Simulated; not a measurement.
Computed with DFT PBE, scalar-relativistic, plane waves, PAW. All cells share a 420 eV cutoff and Γ-centred k meshes spaced at most about 0.3 Å⁻¹ (about 0.25 or finer for metals, 2π included). No spin polarisation in the final relaxations.

All energies are static (0 K, no zero-point motion). All come from trial cells, and lower structures may exist.

Question: These unrelaxed guesses for Ge₂F₃ are each relaxed within their symmetry. Order them by the energy at which they end, lowest first.
1.

```cif
data_structure
_symmetry_space_group_name_H-M 'P4mm'
_symmetry_Int_Tables_number 99
_cell_length_a 3.5643
_cell_length_b 3.5643
_cell_length_c 5.2497
_cell_angle_alpha 90.000
_cell_angle_beta 90.000
_cell_angle_gamma 90.000
_cell_volume 66.69
loop_
_atom_site_label
_atom_site_type_symbol
_atom_site_symmetry_multiplicity
_atom_site_Wyckoff_symbol
_atom_site_fract_x
_atom_site_fract_y
_atom_site_fract_z
_atom_site_occupancy
Ge1 Ge 1 a 0.00000 0.00000 0.72113 1
Ge2 Ge 1 b 0.50000 0.50000 0.28981 1
F1 F 2 c 0.50000 0.00000 0.99346 1
F2 F 1 a 0.00000 0.00000 0.27214 1
```

2.

```cif
data_structure
_symmetry_space_group_name_H-M 'R32:H'
_symmetry_Int_Tables_number 155
_cell_length_a 5.6295
_cell_length_b 5.6295
_cell_length_c 6.9926
_cell_angle_alpha 90.000
_cell_angle_beta 90.000
_cell_angle_gamma 120.000
_cell_volume 191.92
loop_
_atom_site_label
_atom_site_type_symbol
_atom_site_symmetry_multiplicity
_atom_site_Wyckoff_symbol
_atom_site_fract_x
_atom_site_fract_y
_atom_site_fract_z
_atom_site_occupancy
Ge1 Ge 6 c 0.33333 0.66667 0.91877 1
F1 F 9 e 0.33333 0.41157 0.16667 1
```

3.

```cif
data_structure
_symmetry_space_group_name_H-M 'Fmmm'
_symmetry_Int_Tables_number 69
_cell_length_a 6.4846
_cell_length_b 7.2271
_cell_length_c 7.3297
_cell_angle_alpha 90.000
_cell_angle_beta 90.000
_cell_angle_gamma 90.000
_cell_volume 343.51
loop_
_atom_site_label
_atom_site_type_symbol
_atom_site_symmetry_multiplicity
_atom_site_Wyckoff_symbol
_atom_site_fract_x
_atom_site_fract_y
_atom_site_fract_z
_atom_site_occupancy
Ge1 Ge 8 i 0.50000 0.00000 0.24468 1
F1 F 8 g 0.71121 0.00000 0.00000 1
F2 F 4 b 0.50000 0.00000 0.00000 1
```

4.

```cif
data_structure
_symmetry_space_group_name_H-M 'Pm-3m'
_symmetry_Int_Tables_number 221
_cell_length_a 4.1904
_cell_length_b 4.1904
_cell_length_c 4.1904
_cell_angle_alpha 90.000
_cell_angle_beta 90.000
_cell_angle_gamma 90.000
_cell_volume 73.58
loop_
_atom_site_label
_atom_site_type_symbol
_atom_site_symmetry_multiplicity
_atom_site_Wyckoff_symbol
_atom_site_fract_x
_atom_site_fract_y
_atom_site_fract_z
_atom_site_occupancy
Ge1 Ge 1 b 0.50000 0.50000 0.50000 1
Ge2 Ge 1 a 0.00000 0.00000 0.00000 1
F1 F 3 d 0.50000 0.00000 0.00000 1
```

Answer: 1 (ends in P4mm, 0 meV/atom), 3 (ends in Fmmm, 40 meV/atom), 2 (ends in R32, 148 meV/atom), 4 (ends in Pm-3m, 0.36 eV/atom).

No dispersion correction is applied, so the spacing and binding between layers, chains or molecules are poorly described (P4mm, Fmmm, R32), and this can change margins and order among such cells. In P4mm, Fmmm, R32, Pm-3m an odd number of electrons in the primitive cell allows no gap without spin; a larger cell or a magnetic state could open one. Ge stands nearly free of neighbours here, and without spin polarisation the energy of such atoms comes out too high. A magnetic state wasn't ruled out in cells without spin, among them Pm-3m. Cells relaxed within their symmetry can be saddle points. Some candidate types were left out of the draw beforehand, so a known form may be missing.

Cost: 4 of the runs behind this (PBE cell relaxation; inputs of 5 atoms) took 22 s to 8.1 min of wall time each, on one thread of Arm Neoverse V1. Launch command: `dft run input.yaml --threads 1 --pin off --max-ram 2560MiB --backend cpu --events-out ev --progress --plain --runs-dir out`. The hosts were shared with other jobs. The program was a development build.
